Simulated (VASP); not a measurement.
# Find the fault: SO₂F₂, atomisation energy

SO₂F₂, molecule in box, 5 atoms in the cell. PBE; PAW potentials O, S, F (PBE set).

The run ends normally, but its results are wrong: atomisation energy 21.018 in place of 18.968 eV.

The input:

INCAR.step1:
```
PREC = Accurate ; ENCUT = 525
EDIFF = 1E-6 ; ISMEAR = 0
SIGMA = 0.002 ; LREAL = False
LASPH = True ; ALGO = All
NELM = 300 ; LWAVE = False
LCHARG = False ; GGA = PE
ISYM = 0 ; ISPIN = 2
MAGMOM = 2 ; ISEARCH = 1
LMAXMIX = 4 ; NBANDS = 9
```

INCAR.step3, as INCAR.step1 but for:
```
- MAGMOM = 2
- NBANDS = 9
+ MAGMOM = 1
+ NBANDS = 10
```

INCAR.step4:
```
PREC = Accurate ; ENCUT = 525
EDIFF = 1E-6 ; ISMEAR = 0
SIGMA = 0.01 ; LREAL = False
LASPH = True ; ALGO = Normal
NELM = 120 ; LWAVE = False
LCHARG = False ; GGA = PE
ISYM = 0 ; IBRION = 2
NSW = 40 ; EDIFFG = -0.01
```

KPOINTS:
```
Automatic mesh
0
Gamma
  1 1 1
  0 0 0
```

POSCAR.step1:
```
O
1.0
    3.5000000000      0.0000000000      0.0000000000
    0.0000000000      3.9000000000      0.0000000000
    0.0000000000      0.0000000000      4.3000000000
O
1
Direct
    0.5000000000      0.5000000000      0.5000000000
```

POSCAR.step2:
```
S
1.0
    3.5000000000      0.0000000000      0.0000000000
    0.0000000000      3.9000000000      0.0000000000
    0.0000000000      0.0000000000      4.3000000000
S
1
Direct
    0.5000000000      0.5000000000      0.5000000000
```

POSCAR.step3:
```
F
1.0
    3.5000000000      0.0000000000      0.0000000000
    0.0000000000      3.9000000000      0.0000000000
    0.0000000000      0.0000000000      4.3000000000
F
1
Direct
    0.5000000000      0.5000000000      0.5000000000
```

POSCAR.step4:
```
SO2F2
1.0
   12.3100000000      0.0000000000      0.0000000000
    0.0000000000     12.3100000000      0.0000000000
    0.0000000000      0.0000000000     12.3100000000
O S F
2 1 2
Direct
    0.4690978844      0.4657751348      0.5931983333
    0.5937841659      0.4073536780      0.4420119446
    0.5070812769      0.4698530785      0.4846493996
    0.4062158341      0.4560437524      0.4068016667
    0.5282114401      0.5926463220      0.4546299611
```

Commands (each step's output is kept before the next begins):
```
cat potpaw_PBE.64/O/POTCAR > POTCAR
cp INCAR.step1 INCAR
cp POSCAR.step1 POSCAR
mpirun -np 4 vasp_gam > vasp.out
cat potpaw_PBE.64/S/POTCAR > POTCAR
rm WAVECAR CHG
cp POSCAR.step2 POSCAR
mpirun -np 4 vasp_gam > vasp.out
cat potpaw_PBE.64/F/POTCAR > POTCAR
rm WAVECAR CHG
cp INCAR.step3 INCAR
cp POSCAR.step3 POSCAR
mpirun -np 4 vasp_gam > vasp.out
cat potpaw_PBE.64/O/POTCAR potpaw_PBE.64/S/POTCAR potpaw_PBE.64/F/POTCAR > POTCAR
rm WAVECAR CHG
cp INCAR.step4 INCAR
cp POSCAR.step4 POSCAR
mpirun -np 4 vasp_gam > vasp.out
```

## Answer

Cause: box of the atom far too small (3.5 Å). The atom overlaps its periodic images, so it isn't free.

Box of the free atom (Å): 3.5 becomes 12.

Changes that mend it:
```
(POSCAR.step1)
-    3.5000000000      0.0000000000      0.0000000000
-    0.0000000000      3.9000000000      0.0000000000
-    0.0000000000      0.0000000000      4.3000000000
+   12.0000000000      0.0000000000      0.0000000000
+    0.0000000000     12.4000000000      0.0000000000
+    0.0000000000      0.0000000000     12.8000000000
(POSCAR.step2)
-    3.5000000000      0.0000000000      0.0000000000
-    0.0000000000      3.9000000000      0.0000000000
-    0.0000000000      0.0000000000      4.3000000000
+   12.0000000000      0.0000000000      0.0000000000
+    0.0000000000     12.4000000000      0.0000000000
+    0.0000000000      0.0000000000     12.8000000000
(POSCAR.step3)
-    3.5000000000      0.0000000000      0.0000000000
-    0.0000000000      3.9000000000      0.0000000000
-    0.0000000000      0.0000000000      4.3000000000
+   12.0000000000      0.0000000000      0.0000000000
+    0.0000000000     12.4000000000      0.0000000000
+    0.0000000000      0.0000000000     12.8000000000
```

The working inputs serve as the yardstick here. Their own meshes and cutoffs needn't be converged.

Timing: 3 timed runs behind this (inputs of 5 atoms) took 57 s to 1.7 h of wall time each, on 4 MPI ranks of Intel Xeon 6975P-C (Granite Rapids). Among them: PBE relaxation, 1.7 h. The hosts were shared, so the times are rough.
